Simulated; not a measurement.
input.yaml

```yaml
crystal:
  lattice:
    - [-2.6859640533, 2.6859640533, 2.6859640533]
    - [2.6859640533, -2.6859640533, 2.6859640533]
    - [2.6859640533, 2.6859640533, -2.6859640533]
  atoms:
    - { symbol: Rb, position: [0.0, 0.0, 0.0] }
hamiltonian:
  xc: lda
  pseudopotentials:
    kind: paw
    paw:
      Rb: "pseudopotentials/Rb.paw"
basis:
  ecutwfc: 420
  fft_grid_basis: typed
kpoints:
  mp_grid: { grid: [8, 8, 8], shift: [0, 0, 0] }
magnetization:
  spin_polarized: false
scf:
  occupations: { method: fermi_dirac, width: 0.1 }
  lower_state_search: "off"
output:
  stress: true
```

Terminal output

```
Warning: the record states the generating functional pbe (its physics header spells it `PBE`), which answers neither for hamiltonian.xc's functional nor for the lda family's — results may be inconsistent (PPs are generated against a specific XC)
Engine: dft, aarch64-unknown-linux-gnu
Pseudopotentials: kind: paw
Pseudopotential: Rb, paw, valence charge 9, recommended cutoff 420 eV (normal) 
Functional definition: SPW92
  exchange = slater_x
  correlation = pw_c
Crystal: 1 atoms, lattice volume = 77.511 Å³
Basis set: ecut = 420 eV, 1505 PW (Γ)
Bands: 9, of which v1, the nominal top of the filled ones, is band 5 counted from 1 (4 counted from 0)
Symmetry: 48 space group operations
Space group: Im-3m (ITA 229), of the structure as read, at distance tolerance 4.3e-5 Å
k-points: 29 of 512
Non-local potential: Rb, projectors of the file, l = 0: 3, l = 1: 2, l = 2: 2
PAW form: soft (Blöchl's): semilocal exchange-correlation on the pseudo side does not see the compensation charge
PAW frozen core: Rb, regenerated for the run's functional, and the local potential with it (the file was generated under x = pbe(κ = 0.804, μ = 0.2195149727645171), c = pbe(β = 0.06672455060314922))
PAW one-centre angular grid: Rb, 110 points (default); XC on 64 Gauss nodes
Initial density: superposition of atomic densities (neutral atoms: chi_scale 0, normalization atom), corrected by the library's trained network
Initial wavefunctions: pseudopotential atomic-orbital guess
Functional: x = slater, c = lda
SCF iter   1: F=—  HF=-3170.768447 eV  |F-HF|=—  |Δ(HF+E_count)|=         —  Δρ=2.80e-3  dr2=2.35e-3  ethr=1.77e-3  ⟨swp⟩=6.6  Hψ=2140  notcnv=0
SCF iter   2: F=—  HF=-3170.768347 eV  |F-HF|=—  |Δ(HF+E_count)|=   1.00e-4  Δρ=1.46e-3  dr2=6.78e-4  ethr=2.61e-5  ⟨swp⟩=2.1  Hψ=574  notcnv=0
SCF iter   3: F=—  HF=-3170.768362 eV  |F-HF|=—  |Δ(HF+E_count)|=   1.56e-5  Δρ=1.75e-4  dr2=2.82e-5  ethr=7.54e-6  ⟨swp⟩=2.2  Hψ=404  notcnv=0
SCF iter   4: F=—  HF=-3170.768372 eV  |F-HF|=—  |Δ(HF+E_count)|=   9.75e-6  Δρ=7.60e-5  dr2=3.96e-6  ethr=3.13e-7  ⟨swp⟩=2.0  Hψ=391  notcnv=0
SCF iter   5: F=—  HF=-3170.768375 eV  |F-HF|=—  |Δ(HF+E_count)|=   2.46e-6  Δρ=3.00e-5  dr2=9.11e-7  ethr=4.40e-8  ⟨swp⟩=1.6  Hψ=280  notcnv=0
SCF iter   6: F=-3170.768374 eV  HF=-3170.768375 eV  |F-HF|=5.97e-8  |Δ(HF+E_count)|=   3.86e-9  Δρ=7.61e-6  dr2=9.01e-8  ethr=1.11e-9  ⟨swp⟩=3.1  Hψ=1009  notcnv=0
SCF 1 converged in 6 iterations: F = -3170.768374 eV  dr2 = 9.01e-8
SCF converged after 6 iterations
Free energy (F): -3170.768374 eV
Harris-Foulkes:  -3170.768375 eV  (|F-HF|=5.97e-8)
Internal energy: -3170.735351 eV  (E = F + TS)
E sigma→0 (E₀):  -3170.751863 eV
Entropy (-TS):   -0.033023 eV (-33.023 meV/atom)
Fermi energy:    2.432741 eV
--- Per-component energies (eV) ---
  E_band       = -113.695402
  E_kinetic    = 191.211614
  E_local      = -679.309915  (includes V_loc(G=0)·N_el)
  E_nonlocal   = 178.050821
  E_hartree    = 185.369030
  E_xc         = -127.582037
  E_vxc        = -134.446607  (∫ρ·V_xc dr)
  E_paw        = -2523.664755  (= ΣΔE_a)
  E_vpaw       = -39.931882  (= ΣTr[D̂ρ^β])
  E_aug_tail   = -0.000002  (compensation charges beyond the density's cutoff)
  E_ewald      = -395.081366
  E_core_change = 0.271259  (= ΣΔE_core)
  E_smearing   = -0.033023  (= −TS)
  E_closure    = -0.000000  (closes the sum)
  Σ components = -3170.768374   (vs F -3170.768374, Δ=0.00e0)
--- Stress (GPa, compression-positive) ---
        0.015182      -0.000000       0.000000
       -0.000000       0.015182       0.000000
        0.000000      -0.000000       0.015182
  P = ⅓ Tr σ = 0.0152 GPa (0.152 kbar)
```

Command:

```sh
dft run input.yaml --threads 2 --pin off --max-ram 5120MiB --backend cpu --events-out ev --progress --plain --runs-dir out
```

On 2 threads of Arm Neoverse V2 (shared host) this took about 0.66 s of wall time and 1.1 s of CPU time, with 0.27 GiB at the peak.
